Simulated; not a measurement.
The cell below belongs to a search over invented structures; it isn't taken from experiment.

Input and command of a plane-wave DFT calculation:

```yaml
crystal:
  lattice:
    - [-0.0077784188, 0.0171503761, 2.6817625092]
    - [5.1188140613, 0.0310776551, -0.0143590051]
    - [0.0621553102, 9.9864822513, 0.0633193825]
  atoms:
    - { symbol: W, position: [-0.0094944128, 1.0227360397, 0.0023166319] }
    - { symbol: W, position: [-0.0435437755, 1.0246170318, 0.5194860388] }
    - { symbol: W, position: [0.5170103981, 0.4736259562, 0.2301964291] }
    - { symbol: W, position: [0.4767746686, 0.4804770269, 0.7527668412] }
    - { symbol: O, position: [0.4534199442, 0.2403382327, 0.3793819281] }
    - { symbol: O, position: [0.5330485, 0.2426495346, 0.8884077179] }
    - { symbol: O, position: [0.5539582005, 0.7594435166, 0.1220103287] }
    - { symbol: O, position: [0.5471926577, 0.7926136108, 0.6092390274] }
    - { symbol: O, position: [0.0597254379, 0.2594655748, 0.1294432735] }
    - { symbol: O, position: [0.0440763031, 0.2607560112, 0.6389627232] }
    - { symbol: O, position: [-0.0297406433, 0.7500875017, 0.3700045398] }
    - { symbol: O, position: [-0.1024272787, 0.6931899628, 0.8577845205] }
basis:
  ecutwfc: 420
kpoints:
  mp_grid: { grid: [8, 4, 2] }
hamiltonian:
  xc: pbe
scf:
  occupations: { method: gaussian, width: 0.2 }
  lower_state_search: "off"
output:
  forces: true
  stress: true
  eigenvalues: true
relax:
  adjacent_minimum: "off"
  f_tol: 0.025
  max_steps: 60
  cell: { stress_tol: 0.25 }
```

```bash
dft run input.yaml --threads 1 --pin off --max-ram 2560MiB --backend cpu --events-out ev --progress --plain --runs-dir out
```

Processor: Intel(R) Xeon(R) 6975P-C (Granite Rapids), 1 thread, on a host shared with other jobs.

Task: How long does it run, and how much memory does it take?

Result: About 100 s, peak memory 0.56 GiB. It solves 64 bands at 36 k points (after reduction by symmetry) with about 2653 plane waves (on the last cell), in 41 SCF iterations over 8 ionic steps.
